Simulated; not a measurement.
# Structures of Sr3Sc: which is lowest?

Plane-wave DFT with scalar-relativistic PAW potentials, cutoff 420 eV, Γ-centred meshes chosen by cell and gap, Gaussian smearing with energies taken to zero width. Every cell was relaxed (cell and atoms) in a run of its own, within the symmetry of its start. Functional: PBE.

Relaxed structures (starts from databases or built by putting these elements on another compound's sites):
A. Fm-3m, 4 atoms in the computed cell, a = 8.862 Å; sites (symmetry × multiplicity) Sr -43m × 8 + m-3m × 4, Sc m-3m × 4; start: built
B. P6_3/mmc, 8 atoms in the computed cell, a = 7.968 Å, c = 6.478 Å; sites (symmetry × multiplicity) Sr mm2 × 6, Sc -6m2 × 2; start: built
C. Pm-3m, 4 atoms in the computed cell, a = 5.640 Å; sites (symmetry × multiplicity) Sr 4/mm.m × 3, Sc m-3m × 1; start: built

Question: Rank them by energy. Could pressure change the order?

Answer:
| structure | group | E − E(lowest) (meV/atom) | V (Å³/atom) | gap on mesh (eV) |
| --- | --- | --- | --- | --- |
| A | Fm-3m | 0.0 | 43.49 | 0.00 |
| B | P6_3/mmc | 2.9 | 44.52 | 0.00 |
| C | Pm-3m | 23.3 | 44.84 | 0.00 |

A and B are level within the 5 meV/atom that separate runs leave open. The two lowest differ in volume by under 3 %, too little for a first-order estimate of what pressure does to that pair (other pairs aren't weighed here). Other structures may lie lower than all of these, and vibrations aren't counted.

Timing: 3 timed runs behind this (PBE cell relaxation; inputs of 4 to 8 atoms) took 42 s to 2.6 min of wall time each, on one thread of Arm Neoverse V1. Launch command: `dft run input.yaml --threads 1 --pin off --max-ram 2560MiB --backend cpu --events-out ev --progress --plain --runs-dir out`. The hosts were shared, and the program was a development build.
